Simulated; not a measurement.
Method: DFT PBE, scalar-relativistic, plane waves, PAW. Cutoff 420 eV, Γ-centred meshes of about 0.25 Å⁻¹ or finer for metals and 0.3 Å⁻¹ for insulators (2π included), Gaussian smearing. These runs have no spin polarisation.

All energies are static (0 K, no zero-point motion).

Compare these two cells of Cd2Cu2O, each relaxed at this level.

A.

```cif
data_structure
_symmetry_space_group_name_H-M 'P4/mmm'
_symmetry_Int_Tables_number 123
_cell_length_a 3.4389
_cell_length_b 3.4389
_cell_length_c 6.5049
_cell_angle_alpha 90.000
_cell_angle_beta 90.000
_cell_angle_gamma 90.000
_cell_volume 76.93
loop_
_atom_site_label
_atom_site_type_symbol
_atom_site_symmetry_multiplicity
_atom_site_Wyckoff_symbol
_atom_site_fract_x
_atom_site_fract_y
_atom_site_fract_z
_atom_site_occupancy
Cd1 Cd 1 c 0.50000 0.50000 0.00000 1
Cd2 Cd 1 d 0.50000 0.50000 0.50000 1
Cu1 Cu 2 g 0.00000 0.00000 0.69103 1
O1 O 1 a 0.00000 0.00000 0.00000 1
```

B.

```cif
data_structure
_symmetry_space_group_name_H-M 'Fd-3m:1'
_symmetry_Int_Tables_number 227
_cell_length_a 8.7846
_cell_length_b 8.7846
_cell_length_c 8.7846
_cell_angle_alpha 90.000
_cell_angle_beta 90.000
_cell_angle_gamma 90.000
_cell_volume 677.90
loop_
_atom_site_label
_atom_site_type_symbol
_atom_site_symmetry_multiplicity
_atom_site_Wyckoff_symbol
_atom_site_fract_x
_atom_site_fract_y
_atom_site_fract_z
_atom_site_occupancy
Cd1 Cd 16 c 0.37500 0.12500 0.37500 1
Cu1 Cu 16 d 0.37500 0.62500 0.37500 1
O1 O 8 b 0.25000 0.75000 0.25000 1
```

**Question.** Which form is favoured at zero pressure, and by what margin per atom?

**Answer.** B is lower, by 13 meV/atom. A has space group P4/mmm (No. 123), 15.4 Å³/atom and no gap on its mesh; B has space group Fd-3m (No. 227), 16.9 Å³/atom and no gap. Counting Cd or Cu atoms around O (for each partner element, those within 1.25 times its shortest distance or 1.15 times the sum of covalent radii, where it is the nearest in units of that sum or under 1.3; a plus sign parts groups by distance over the sum of covalent radii), A has O 2+4 and B has O 4. The lower one is the more open, so pressure narrows the difference. In A, Cd on its first site is surrounded by 4 O at 2.43 Å; Cu is surrounded by 1 O at 2.01 Å, 1 Cu at 2.49 Å and 4 Cd at 2.73 Å; around O lie 2 Cu at 2.01 Å and 4 Cd at 2.43 Å; 1 more site not described. In B, Cd has 6 Cd at 3.11 Å and 6 Cu at 3.11 Å; Cu has 2 O at 1.90 Å, 6 Cd at 3.11 Å and 6 Cu at 3.11 Å; O has 4 Cu at 1.90 Å. Both come from trial cells of a structure search.

The k mesh leaves some 4 meV/atom of noise in the energy of each metallic cell. The zero gap of Fd-3m may come from the functional, which often closes small gaps, or the cell may be a true semimetal. No Hubbard U is applied to the 3d shell of Cu. Trial moments fell under 0.15 μB along the way in P4/mmm and Fd-3m; another start might hold them. Cells relaxed within their symmetry can be saddle points.

Timing: 4 of the runs behind this (PBE cell relaxation; inputs of 5 to 10 atoms) took 37 to 86 s of wall time each, on one thread of Arm Neoverse V2. Launch command: `dft run input.yaml --threads 1 --pin off --max-ram 2560MiB --backend cpu --events-out ev --progress --plain --runs-dir out`. The hosts were shared, so the times are rough. The program was a development build.
